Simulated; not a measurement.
An input:

```yaml
crystal:
  lattice:
    - [3.4226204842, 0.0, 0.0]
    - [-1.7113102421, 2.9640762868, 0.0]
    - [0.0, 0.0, 2.0900042265]
  atoms:
    - { symbol: Be, position: [1.0, 1.0, 1.0] }
    - { symbol: Be, position: [0.3333333333, 0.6666666667, 0.5] }
    - { symbol: Be, position: [0.6666666667, 0.3333333333, 0.5] }
hamiltonian:
  xc: lda
  pseudopotentials:
    kind: paw
    paw:
      Be: "pseudopotentials/Be.paw"
basis:
  ecutwfc: 420
  fft_grid_basis: typed
kpoints:
  mp_grid: { grid: [12, 12, 16], shift: [0, 0, 0] }
magnetization:
  spin_polarized: false
scf:
  occupations: { method: fermi_dirac, width: 0.1 }
  lower_state_search: "off"
output:
  stress: true
```

Terminal output

```
Warning: the record states the generating functional pbe (its physics header spells it `PBE`), which answers neither for hamiltonian.xc's functional nor for the lda family's — results may be inconsistent (PPs are generated against a specific XC)
Engine: dft, x86_64-unknown-linux-gnu
Pseudopotentials: kind: paw
Pseudopotential: Be, paw, valence charge 2, recommended cutoff 420 eV (normal) 
Functional definition: SPW92
  exchange = slater_x
  correlation = pw_c
Crystal: 3 atoms, lattice volume = 21.203 Å³
Basis set: ecut = 420 eV, 415 PW (Γ)
Bands: 7, of which v1, the nominal top of the filled ones, is band 3 counted from 1 (2 counted from 0)
Symmetry: 24 space group operations
Space group: P6/mmm (ITA 191), of the structure as read, at distance tolerance 2.8e-5 Å
k-points: 171 of 2304
Non-local potential: Be, projectors of the file, l = 0: 2, l = 1: 2, l = 2: 1
PAW form: soft (Blöchl's): semilocal exchange-correlation on the pseudo side does not see the compensation charge
PAW frozen core: Be, regenerated for the run's functional, and the local potential with it (the file was generated under x = pbe(κ = 0.804, μ = 0.2195149727645171), c = pbe(β = 0.06672455060314922))
PAW one-centre angular grid: Be, 110 points (default); XC on 64 Gauss nodes
Initial density: superposition of atomic densities (neutral atoms: chi_scale 0, normalization atom), corrected by the library's trained network
Initial wavefunctions: pseudopotential atomic-orbital guess
Functional: x = slater, c = lda
SCF iter   1: F=—  HF=-264.067351 eV  |F-HF|=—  |Δ(HF+E_count)|=         —  Δρ=3.78e-3  dr2=2.53e-3  ethr=1.77e-3  ⟨swp⟩=5.4  Hψ=9551  notcnv=0
SCF iter   2: F=—  HF=-264.066465 eV  |F-HF|=—  |Δ(HF+E_count)|=   8.86e-4  Δρ=2.29e-3  dr2=9.39e-4  ethr=4.21e-5  ⟨swp⟩=1.0  Hψ=2568  notcnv=0
SCF iter   3: F=—  HF=-264.066056 eV  |F-HF|=—  |Δ(HF+E_count)|=   4.09e-4  Δρ=5.10e-5  dr2=1.83e-7  ethr=1.57e-5  ⟨swp⟩=1.4  Hψ=1290  notcnv=0
SCF iter   4: F=—  HF=-264.066054 eV  |F-HF|=—  |Δ(HF+E_count)|=   2.30e-6  Δρ=9.83e-6  dr2=2.10e-8  ethr=3.05e-9  ⟨swp⟩=2.2  Hψ=1770  notcnv=0
iter 5 did not close the SCF: its close was put off for the readings that it lacked (scf_convergence_deferred on its scf_iter line)
SCF iter   5: F=-264.066054 eV  HF=-264.066054 eV  |F-HF|=2.23e-9  |Δ(HF+E_count)|=   5.21e-9  Δρ=2.75e-6  dr2=3.01e-9  ethr=3.50e-10  ⟨swp⟩=2.2  Hψ=1664  notcnv=0
SCF iter   6: F=-264.066054 eV  HF=-264.066054 eV  |F-HF|=2.10e-12  |Δ(HF+E_count)|=   1.16e-9  Δρ=3.71e-7  dr2=1.17e-11  ethr=5.02e-11  ⟨swp⟩=1.3  Hψ=3412  notcnv=0
SCF 1 converged in 6 iterations: F = -264.066054 eV  dr2 = 1.17e-11
SCF converged after 6 iterations
Free energy (F): -264.066054 eV
Harris-Foulkes:  -264.066054 eV  (|F-HF|=2.10e-12)
Internal energy: -264.048745 eV  (E = F + TS)
E sigma→0 (E₀):  -264.057399 eV
Entropy (-TS):   -0.017309 eV (-5.770 meV/atom)
Fermi energy:    9.822975 eV
--- Per-component energies (eV) ---
  E_band       = 22.365517
  E_kinetic    = 68.625576
  E_local      = 8.724209  (includes V_loc(G=0)·N_el)
  E_nonlocal   = 14.822214
  E_hartree    = 0.093985
  E_xc         = -60.798810
  E_vxc        = -64.920845  (∫ρ·V_xc dr)
  E_paw        = -165.789985  (= ΣΔE_a)
  E_vpaw       = -5.073606  (= ΣTr[D̂ρ^β])
  E_aug_tail   = -0.000002  (compensation charges beyond the density's cutoff)
  E_ewald      = -129.816793
  E_core_change = 0.090861  (= ΣΔE_core)
  E_smearing   = -0.017309  (= −TS)
  E_closure    = 0.000000  (closes the sum)
  Σ components = -264.066054   (vs F -264.066054, Δ=0.00e0)
--- Stress (GPa, compression-positive) ---
       12.730076       0.000000       0.000000
        0.000000      12.730076       0.000000
        0.000000       0.000000      10.007909
  P = ⅓ Tr σ = 11.8227 GPa (118.227 kbar)
```

Run time: the run behind this (3 atoms in its input) needed 1.2 s of wall time on 2 threads of Intel Xeon Platinum 8259CL (Skylake/Cascade Lake). The host was shared, so the time is rough. The program was a development build.
